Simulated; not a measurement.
Stackings of close-packed layers of AgO (tetrahedral net, letters for double layers), each relaxed to a stress under 0.05 GPa; h and k mark layers whose two neighbours have the same or different letters; energies count from the stacking AB (P6_3mc).

These are results of an electronic-structure code, DFT PBE, scalar-relativistic, plane waves, PAW, not measurements.

Cutoff 420 eV; k points 15×15×4 on the computed 10-atom cell (Γ-centred); Gaussian smearing, width 0.10 eV; no spin polarisation.

Start (ABACB (hhkkk)):

```xyz
10
Lattice="3.4147 0.0000 0.0000 -1.7074 2.9572 0.0000 0.0000 0.0000 15.5551" Properties=species:S:1:pos:R:3 pbc="T T T"
Ag    0.0000    0.0000    0.0000
O     0.0000    0.0000    2.3333
Ag    0.0000    1.9715    3.1110
O     0.0000    1.9715    5.4443
Ag    0.0000    0.0000    6.2220
O     0.0000    0.0000    8.5553
Ag    1.7074    0.9857    9.3330
O     1.7074    0.9857   11.6663
Ag    0.0000    1.9715   12.4441
O     0.0000    1.9715   14.7773
```

Give the relaxed structure and its energy.

The free energy falls by 31 meV/atom.

| Item | Value |
| --- | --- |
| excess energy (meV/atom) | 7.9 |
| spacing of like layers (Å) | 3.056 |
| a (Å) | 3.466 |
| gap on the mesh (eV) | 0 |

Relaxed structure:
```xyz
10
Lattice="3.4658 0.0000 0.0000 -1.7329 3.0015 0.0000 0.0000 0.0000 15.2786" Properties=species:S:1:pos:R:3 pbc="T T T"
Ag    0.0000    0.0000    0.0741
O     0.0000    0.0000    2.1968
Ag    0.0000    2.0010    3.1403
O     0.0000    2.0010    5.2626
Ag    0.0000    0.0000    6.1993
O     0.0000    0.0000    8.3407
Ag    1.7329    1.0005    9.2456
O     1.7329    1.0005   11.3866
Ag    0.0000    2.0010   12.2938
O     0.0000    2.0010   14.4338
```

Spin polarisation was left out, and a magnetic state may lie lower.

Small energy differences in metals hang on the k mesh (about 10 mJ/m² or 1 to 2 meV/atom on the mesh of the relaxation).

The run took 10 min on 1 thread of AMD EPYC 9R45 96-Core Processor (Zen 5), with other jobs on the host, peak memory 1.1 GiB.